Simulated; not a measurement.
# Ti3BiO3: a bulk modulus from differences

It was reached by relaxing an invented guess, and it needn't be the stable form of this composition.

Theory: DFT PBE, scalar-relativistic, plane waves, PAW. Cutoff 420 eV, Γ-centred 6×6×12 mesh (7-atom cell), Gaussian smearing of 0.10 eV, no spin polarisation.

```cif
data_structure
_symmetry_space_group_name_H-M 'P-6m2'
_symmetry_Int_Tables_number 187
_cell_length_a 7.2605
_cell_length_b 7.2605
_cell_length_c 2.8482
_cell_angle_alpha 90.000
_cell_angle_beta 90.000
_cell_angle_gamma 120.000
_cell_volume 130.03
loop_
_atom_site_label
_atom_site_type_symbol
_atom_site_symmetry_multiplicity
_atom_site_Wyckoff_symbol
_atom_site_fract_x
_atom_site_fract_y
_atom_site_fract_z
_atom_site_occupancy
Ti1 Ti 3 k 0.57243 0.78621 0.50000 1
Bi1 Bi 1 a 0.00000 0.00000 0.00000 1
O1 O 3 j 0.45378 0.90756 0.00000 1
```

The cell was set to several volumes, with shape and atoms relaxed at each where symmetry leaves them free. Pressure is positive in compression, and energies count from the lowest row. No row has a gap on its mesh.

| row | V (Å³/atom) | P (GPa) | ΔE (meV/atom) |
| --- | --- | --- | --- |
| 1 | 16.346 | 9.59 | 58.4 |
| 2 | 16.904 | 6.49 | 30.5 |
| 3 | 17.461 | ? | ? |
| 4 | 18.018 | 1.75 | 2.9 |
| 5 | 18.576 | -0.03 | 0.0 |
| 6 | 19.133 | -1.49 | 2.7 |
| 7 | 19.690 | -2.66 | 10.0 |
| 8 | 20.433 | -3.85 | 25.4 |

Question: Find B = −V·ΔP/ΔV from rows 4 and 6 and from rows 1 and 2, and from the two its slope B′ and its value B0 at zero pressure.

Answer: Rows 4 and 6 give −(18.018 + 19.133)/2 × (-1.49 − (1.75))/(19.133 − 18.018) = 54.0 GPa at a mean pressure of 0.13 GPa. Rows 1 and 2 give −(16.346 + 16.904)/2 × (6.49 − (9.59))/(16.904 − 16.346) = 92.4 GPa at a mean pressure of 8.04 GPa. So B′ = (92.4 − 54.0)/(8.04 − (0.13)) = 4.85 and B0 = 54.0 − 4.85 × (0.13) = 53.4 GPa. A third-order Birch–Murnaghan fit to all the energies gives B0 = 53.4 GPa and B′ = 5.5.

Question: Estimate the pressure and energy of row 3.

Answer: From row 5, V0 = 18.576 × (1 + (-0.03)/53.4) = 18.566 Å³/atom. Murnaghan's form P = (B0/B′)·[(V0/V)^B′ − 1] gives (53.4/4.85) × [(18.566/17.461)^4.85 − 1] = 3.82 GPa; the computed pressure is 3.90 GPa, so the estimate is off by -0.08 GPa. The work of compression from row 4, with the mean of the two pressures, gives ΔE = 2.9 + (3.82 + 1.75)/2 × (18.018 − 17.461)/160.2 × 1000 = 12.6 meV/atom (1 eV/Å³ = 160.2 GPa); the computed value is 12.6 meV/atom.

These runs have no spin–orbit coupling, which can matter for Bi. An odd number of electrons in the primitive cell allows no gap without spin; a larger cell or a magnetic state could open one. All volumes keep the k mesh of the relaxed cell. A later test with randomly moved atoms came back to the same energy, though modes that don't fit the test's cell weren't probed.

Wall-clock times with 7 atoms in the input, where recorded: PBE cell relaxation (2 runs), 40 to 72 s each; PBE fixed-volume relaxation (7 runs), 59 to 79 s each. They ran on one thread of Intel Xeon 6975P-C (Granite Rapids). Launch command: `dft run input.yaml --threads 1 --pin off --max-ram 2560MiB --backend cpu --events-out ev --progress --plain --runs-dir out`. This isn't a like-for-like benchmark. The hosts were shared with other jobs. The program was a development build.
